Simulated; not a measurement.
Input and command of a calculation (plane waves; scalar-relativistic PAW potentials unless the input names others):

```yaml
crystal:
  lattice:
    - [14.14, 0.0, 0.0]
    - [0.0, 6.51, 0.0]
    - [0.0, 0.0, 2.76075601]
  atoms:
    - { symbol: Zn, position: [0.2759893152, 0.5, 0.0] }
    - { symbol: Zn, position: [0.4427233612, 0.5, 0.5] }
    - { symbol: Zn, position: [0.6088967602, 0.5, 0.0] }
    - { symbol: Zn, position: [0.7728045233, 0.5, 0.5], spin: -1.0 }
    - { symbol: S, position: [0.223737566, 0.5, 0.5], spin: 1.0 }
    - { symbol: S, position: [0.39218847, 0.5, 0.0] }
    - { symbol: S, position: [0.5582174524, 0.5, 0.5] }
    - { symbol: S, position: [0.7254425516, 0.5, 0.0] }
basis:
  ecutwfc: 420
kpoints:
  mp_grid: { grid: [1, 1, 14] }
hamiltonian:
  xc: pbe
scf:
  occupations: { method: gaussian, width: 0.05 }
  max_iter: 80
output:
  forces: true
  eigenvalues: true
  stress: true
magnetization:
  spin_polarized: true
```

```bash
dft run input.yaml --threads 4 --pin off --max-ram 11264MiB --backend cpu --events-out ev --progress --plain --runs-dir out
```

Abridged log:
```
Pseudopotentials: kind: paw
Pseudopotential: Zn, paw, valence charge 12, recommended cutoff 420 eV (normal)
Pseudopotential: S, paw, valence charge 6, recommended cutoff 420 eV (normal)
Functional definition: PBE
Crystal: 8 atoms, lattice volume = 254.131 Å³
Basis set: ecut = 420 eV, 4987 PW (Γ), exchange–correlation on 192×90×40 points (8 copies of the dense FFT grid, shifted against one another)
Bands: 45, of which v1, the nominal top of the filled ones, is band 36 counted from 1 (35 counted from 0)
Symmetry: 4 space group operations
Space group: Pmm2 (ITA 25), of the structure as read, at distance tolerance 6.3e-5 Å
Magnetic group: BNS 25.57 (UNI 155), of the structure as read, at distance tolerance 6.3e-5 Å
k-points: 8 of 14
Initial density: superposition of atomic densities (neutral atoms: chi_scale 0, normalization atom)
Starting moments: Σ|m| = 2 μB on 2 of 8 sites
Starting magnetic order: compensated ferrimagnet; no operation exchanges its spin sublattices
Initial wavefunctions: pseudopotential atomic-orbital guess
Functional: x = pbe(κ = 0.804, μ = 0.21951497), c = pbe(β = 0.06672455)
SCF iter   1: F=—  HF=-16819.628644 eV  |F-HF|=—  |Δ(HF+E_count)|=         —  Δρ=6.71e-2 (↑4.81e-2 ↓6.71e-2) dr2=2.73e1  dr2_m=1.93e0  M=0.000 μB ∫|m|=0.192 μB  β_m=0.30  ethr=3.10e-3  ⟨swp⟩=11.9  Hψ=4735  notcnv=0  defer=1
spin=Collinear: Resta preconditioning applied to the charge; magnetization (m = ρ↑ − ρ↓) channel mixes plain (no charge-response kernel on spin).
SCF iter   2: F=—  HF=-16813.056941 eV  |F-HF|=—  |Δ(HF+E_count)|=    6.57e0  Δρ=3.34e-2 (↑2.93e-2 ↓3.34e-2) dr2=7.04e0  dr2_m=9.76e-1  M=-0.016 μB ∫|m|=0.303 μB  β_m=0.30  ethr=3.10e-3  ⟨swp⟩=3.8  Hψ=1590  notcnv=0  defer=69
spin=Collinear: LDOS preconditioning applied to the charge; magnetization (m = ρ↑ − ρ↓) channel mixes plain (no charge-response kernel on spin).
SCF iter   3: F=—  HF=-16811.773564 eV  |F-HF|=—  |Δ(HF+E_count)|=    1.28e0  Δρ=2.54e-2 (↑2.16e-2 ↓2.54e-2) dr2=5.57e0  dr2_m=5.00e-1  M=-0.193 μB ∫|m|=0.393 μB  β_m=0.30  ethr=3.10e-3  ⟨swp⟩=4.2  Hψ=1561  notcnv=0  defer=53
SCF iter   4: F=—  HF=-16810.888650 eV  |F-HF|=—  |Δ(HF+E_count)|=   8.85e-1  Δρ=1.51e-2 (↑1.51e-2 ↓1.49e-2) dr2=1.42e0  dr2_m=2.69e-1  M=-0.039 μB ∫|m|=0.154 μB  β_m=0.30  ethr=3.10e-3  ⟨swp⟩=3.9  Hψ=1516  notcnv=0  defer=54
SCF iter   5: F=—  HF=-16810.683212 eV  |F-HF|=—  |Δ(HF+E_count)|=   2.05e-1  Δρ=1.01e-2 (↑1.01e-2 ↓9.36e-3) dr2=9.19e-1  dr2_m=1.37e-1  M=0.033 μB ∫|m|=0.135 μB  β_m=0.30  ethr=1.97e-3  ⟨swp⟩=2.6  Hψ=1190  notcnv=0  defer=60
SCF iter   6: F=—  HF=-16810.632149 eV  |F-HF|=—  |Δ(HF+E_count)|=   5.11e-2  Δρ=6.75e-3 (↑5.99e-3 ↓6.75e-3) dr2=3.26e-1  dr2_m=7.15e-2  M=-0.028 μB ∫|m|=0.100 μB  β_m=0.30  ethr=1.28e-3  ⟨swp⟩=3.7  Hψ=1410  notcnv=0  defer=60
SCF iter   7: F=—  HF=-16810.622056 eV  |F-HF|=—  |Δ(HF+E_count)|=   1.01e-2  Δρ=4.23e-3 (↑4.23e-3 ↓4.17e-3) dr2=1.77e-2  dr2_m=3.60e-2  M=-0.049 μB ∫|m|=0.118 μB  β_m=0.30  ethr=4.53e-4  ⟨swp⟩=2.7  Hψ=893  notcnv=0  defer=59
SCF iter   8: F=—  HF=-16810.633846 eV  |F-HF|=—  |Δ(HF+E_count)|=   1.18e-2  Δρ=2.96e-3 (↑2.96e-3 ↓2.81e-3) dr2=7.28e-3  dr2_m=1.86e-2  M=-0.063 μB ∫|m|=0.114 μB  β_m=0.30  ethr=2.46e-5  ⟨swp⟩=3.1  Hψ=1216  notcnv=0  defer=59
Mixer restart at iter 8: flushing history
spin-set hold released at iteration 8 (site moments contracting): the magnetisation degrees of freedom join the quasi-Newton model from the next iteration; the mixer history was flushed
   ...
SCF iter  16: F=—  HF=-16810.640559 eV  |F-HF|=—  |Δ(HF+E_count)|=   8.79e-7  Δρ=1.23e-5 (↑1.07e-5 ↓1.23e-5) dr2=1.02e-6  dr2_m=1.09e-7  M=-0.153 μB ∫|m|=0.159 μB  β_m=0.68  ethr=6.04e-9  ⟨swp⟩=2.0  Hψ=1222  notcnv=0  defer=59
SCF iter  17: F=—  HF=-16810.640559 eV  |F-HF|=—  |Δ(HF+E_count)|=   6.53e-7  Δρ=8.31e-6 (↑6.90e-6 ↓8.31e-6) dr2=7.51e-7  dr2_m=4.72e-8  M=-0.154 μB ∫|m|=0.160 μB  β_m=0.61  ethr=1.42e-9  ⟨swp⟩=2.2  Hψ=1228  notcnv=0  defer=59
SCF iter  18: F=—  HF=-16810.640560 eV  |F-HF|=—  |Δ(HF+E_count)|=   2.57e-7  Δρ=2.89e-6 (↑1.94e-6 ↓2.89e-6) dr2=1.54e-7  dr2_m=9.80e-9  M=-0.154 μB ∫|m|=0.161 μB  β_m=0.69  ethr=1.04e-9  ⟨swp⟩=2.2  Hψ=1182  notcnv=0  defer=59
SCF iter  19: F=—  HF=-16810.640560 eV  |F-HF|=—  |Δ(HF+E_count)|=   5.82e-8  Δρ=1.32e-6 (↑8.88e-7 ↓1.32e-6) dr2=2.80e-8  dr2_m=1.03e-9  M=-0.155 μB ∫|m|=0.161 μB  β_m=0.80  ethr=1.39e-10  ⟨swp⟩=16.3  Hψ=4388  notcnv=0
SCF iter  20: F=—  HF=-16810.640560 eV  |F-HF|=—  |Δ(HF+E_count)|=   1.05e-8  Δρ=1.19e-6 (↑1.18e-6 ↓1.19e-6) dr2=9.49e-9  dr2_m=2.76e-10  M=-0.155 μB ∫|m|=0.161 μB  β_m=0.65  ethr=3.89e-11  ⟨swp⟩=5.1  Hψ=2787  notcnv=0
SCF iter  21: F=—  HF=-16810.640560 eV  |F-HF|=—  |Δ(HF+E_count)|=   1.90e-9  Δρ=5.02e-7 (↑5.02e-7 ↓4.42e-7) dr2=2.03e-9  dr2_m=1.83e-10  M=-0.155 μB ∫|m|=0.161 μB  β_m=0.66  ethr=1.32e-11  ⟨swp⟩=4.4  Hψ=2384  notcnv=0
SCF iter  22: F=—  HF=-16810.640560 eV  |F-HF|=—  |Δ(HF+E_count)|=   1.48e-9  Δρ=3.00e-7 (↑2.79e-7 ↓3.00e-7) dr2=5.02e-10  dr2_m=1.07e-10  M=-0.155 μB ∫|m|=0.161 μB  β_m=0.69  ethr=2.82e-12  ⟨swp⟩=3.0  Hψ=1832  notcnv=0
SCF iter  23: F=-16810.640560 eV  HF=-16810.640560 eV  |F-HF|=5.82e-11  |Δ(HF+E_count)|=   1.01e-9  Δρ=7.73e-8 (↑7.73e-8 ↓7.43e-8) dr2=6.09e-11  dr2_m=8.64e-12  M=-0.155 μB ∫|m|=0.161 μB  ethr=1.00e-12  ⟨swp⟩=3.5  Hψ=1830  notcnv=0
SCF 1 converged in 23 iterations: F = -16810.640560 eV  dr2 = 6.09e-11
SCF converged after 23 iterations
Magnetization: -0.1550 μB (35.9225 up, 36.0775 down)
Absolute magnetization: 0.1649 μB (∫|ρ↑−ρ↓|, with the PAW one-centre terms)
Spin contamination: 0.0147 ħ² per cell (⟨S²⟩ above its minimum at these occupations)
Per-site moments (μB) at R_I (Å): [(-0.00080086, 0.64583953), (-5.27695497e-6, 0.64117472), (-0.00199766, 0.64156239), (-0.00277088, 0.63288029), (-0.00124869, 0.64583953), (-0.00027373, 0.64117472), (-0.00081563, 0.64156239), (-0.00250868, 0.63288029)]
Free energy (F): -16810.640560 eV
Harris-Foulkes:  -16810.640560 eV  (|F-HF|=5.82e-11)
Internal energy: -16810.635157 eV  (E = F + TS)
E sigma→0 (E₀):  -16810.637858 eV
Entropy (-TS):   -0.005403 eV (-0.675 meV/atom)
Fermi energy:    4.122567 eV
--- Forces (eV/Å), atoms counted from 1 ---
  atom   1  Zn     5.31393064     0.00000000     0.00000000
  atom   2  Zn     6.58346488     0.00000000     0.00000000
  atom   3  Zn     8.26437431     0.00000000     0.00000000
  atom   4  Zn    31.74856635     0.00000000     0.00000000
  atom   5  S    -32.84797261     0.00000000     0.00000000
  atom   6  S     -8.15380045     0.00000000     0.00000000
  atom   7  S     -6.12078766     0.00000000     0.00000000
  atom   8  S     -4.78777637     0.00000000     0.00000000
--- Stress (GPa, compression-positive) ---
      147.297306       0.000000       0.000000
        0.000000       0.464437       0.000000
        0.000000       0.000000     232.674253
  P = ⅓ Tr σ = 126.8120 GPa (1268.120 kbar)
```

Question: The run was meant for a cell not far from equilibrium. Find the fault.

Answer: The fault is a lattice far too small (lattice vectors times 0.700). Setting it back cures it. The run converged all the same, with an energy at zero smearing 9.5 eV/atom above the reference's, pressure 126.81 GPa (averaged over a cell that holds vacuum), largest force 32.848 eV/Å, no gap on the mesh, so convergence alone doesn't show that an input is right. A reference run of the cell with lattice vectors 20.2000 0.0000 0.0000; 0.0000 9.3000 0.0000; 0.0000 0.0000 3.9439 Å and the atoms in their places converged, and the end of its own relaxation has pressure -0.02 GPa (averaged over a cell that holds vacuum), largest force 0.010 eV/Å, no gap on the mesh.

Time: 10 s on 4 threads of AMD EPYC 7B13 (Zen 3), on a shared host, peak memory 0.68 GiB.